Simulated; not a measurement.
Structure: SrBrI (Janus 2H monolayer), at its r2SCAN minimum. The sheet's in-plane cell has a = 4.473 Å, b = 4.473 Å (γ = 120.0°), and its outermost atoms lie 3.80 Å apart along the normal. Around Sr lie 3 Br at 3.11 Å and 3 I at 3.31 Å; around Br lie 3 Sr at 3.11 Å; around I lie 3 Sr at 3.31 Å.

```
CELL_PARAMETERS angstrom
4.47274 0.00000 0.00000
-2.23637 3.87351 0.00000
0.00000 0.00000 31.96672
ATOMIC_POSITIONS crystal
Sr 0.33333 0.66667 0.28503
Br 0.66667 0.33333 0.33918
I 0.66667 0.33333 0.22042
```
Two periodic directions, a and b.

5 runs of a PAW code on this cell differ in the functional (and in the settings that go with it). Levels are in eV from each run's valence top; v1 is the last filled band, c1 the first empty one.

Run A, mean stress -0.1 N/m (compression positive):

| point | v2 | v1 | c1 | c2 |
| --- | --- | --- | --- | --- |
| Γ | 0.00 | 0.00 | 5.80 | 7.14 |
| M | -0.40 | -0.38 | 5.55 | 7.91 |
| K | -1.11 | -0.38 | 6.07 | 7.85 |

Run B, mean stress 0.0 N/m (compression positive):

| point | v2 | v1 | c1 | c2 |
| --- | --- | --- | --- | --- |
| Γ | 0.00 | 0.00 | 4.43 | 5.52 |
| M | -0.35 | -0.31 | 4.07 | 6.34 |
| K | -0.99 | -0.31 | 4.54 | 6.19 |

Run C, mean stress +0.2 N/m (compression positive):

| point | v2 | v1 | c1 | c2 |
| --- | --- | --- | --- | --- |
| Γ | 0.00 | 0.00 | 3.89 | 4.99 |
| M | -0.34 | -0.29 | 3.70 | 5.75 |
| K | -0.97 | -0.30 | 4.18 | 5.65 |

Run D, mean stress -1.4 N/m (compression positive):

| point | v2 | v1 | c1 | c2 |
| --- | --- | --- | --- | --- |
| Γ | 0.00 | 0.00 | 3.61 | 4.81 |
| M | -0.35 | -0.30 | 3.50 | 5.57 |
| K | -0.99 | -0.30 | 3.98 | 5.49 |

Run E, mean stress 0.0 N/m (compression positive):

| point | v2 | v1 | c1 | c2 |
| --- | --- | --- | --- | --- |
| Γ | 0.00 | 0.00 | 4.98 | 6.17 |
| M | -0.37 | -0.33 | 4.66 | 6.97 |
| K | -1.04 | -0.34 | 5.15 | 6.86 |

Q: Match the runs to LDA, PBE, r2SCAN, r2SCANh, r2SCAN0.

A: A is r2SCAN0, B is r2SCAN, C is PBE, D is LDA, E is r2SCANh. In order of the gap: LDA 3.50, PBE 3.70, r2SCAN 4.07, r2SCANh 4.66, r2SCAN0 5.55 eV.

Values at 0 K without nuclear motion; spin polarisation is off, and the phase may be a hypothetical one.

No spin-orbit coupling is included; it can move band edges with weight on the heavy atoms by tenths of an eV.

The program warns that its thresholds are loose for a hybrid's stress.

The meshes of the hybrids are coarse, so their gaps aren't converged to the digits shown.

Wall time of the runs with 3 atoms in the input: LDA single point, 3.4 s; PBE band structure, 6.2 s; r2SCAN single point, 9.8 s; PBE relaxation, 11 s; r2SCAN relaxation, 44 s; r2SCANh single point, 5 min; r2SCAN0 single point, 5.2 min. They ran on 4 threads of Arm Neoverse V2. Launch command: `dft run input.yaml --threads 4 --pin off --max-ram 5529MiB --backend cpu --events-out ev --progress --plain --runs-dir out`. This isn't a like-for-like benchmark. The hosts were shared, so the times are rough. The program was a development build.
